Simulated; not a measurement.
## ZnF₂ and its competing phases

Level of theory: DFT PBE, scalar-relativistic, plane waves, PAW. Settings: cutoff 420 eV, Γ-centred meshes spaced at most about 0.3 Å⁻¹ (2π included), Gaussian smearing. No spin polarisation.

The zero of energy is the elements' standard structures at the same level (F₂ as a molecule); no fitted shifts are applied.

These are static total energies at zero pressure.

The competitors are the elements and 1 reference phase of this chemical system (from databases or known types: ZnF2), relaxed at the same level; other known phases may be missing.

The candidate was reached from: 3-, 6-connected net.

```yaml
crystal:
  lattice:
    - [10.10002, 0.00000, 0.00000]
    - [0.00000, 3.17213, 0.00000]
    - [0.00000, 0.00000, 4.96294]
  atoms:
    - { symbol: Zn, position: [0.63570, 0.25000, 0.04655] }
    - { symbol: Zn, position: [0.86430, 0.75000, 0.54655] }
    - { symbol: Zn, position: [0.13570, 0.25000, 0.45345] }
    - { symbol: Zn, position: [0.36430, 0.75000, 0.95345] }
    - { symbol: F, position: [0.77182, 0.25000, 0.35075] }
    - { symbol: F, position: [0.72818, 0.75000, 0.85075] }
    - { symbol: F, position: [0.27181, 0.25000, 0.14925] }
    - { symbol: F, position: [0.22818, 0.75000, 0.64925] }
    - { symbol: F, position: [0.46867, 0.25000, 0.79284] }
    - { symbol: F, position: [0.03133, 0.75000, 0.29284] }
    - { symbol: F, position: [0.96867, 0.25000, 0.70716] }
    - { symbol: F, position: [0.53133, 0.75000, 0.20716] }
```

**Question.** Is it stable, and against what?

**Answer.** Not the lowest form: another structure of the same formula lies lower. Its formation energy is -2.265 eV/atom. The lowest competing phase at this composition is this:

```csv
phase,space group,source,share of atoms,ΔE_f (eV/atom)
ZnF2,P4_2/mnm (No. 136),Materials Project,1.0000,-2.293
```

The candidate lies 28 meV/atom above this phase (29 meV/atom from unrounded values). The candidate matches no cell in the subsets of the Crystallography Open Database and the Materials Project at hand. Such a margin is small enough for a metastable phase. Whether it is a true minimum wasn't tested by phonons.
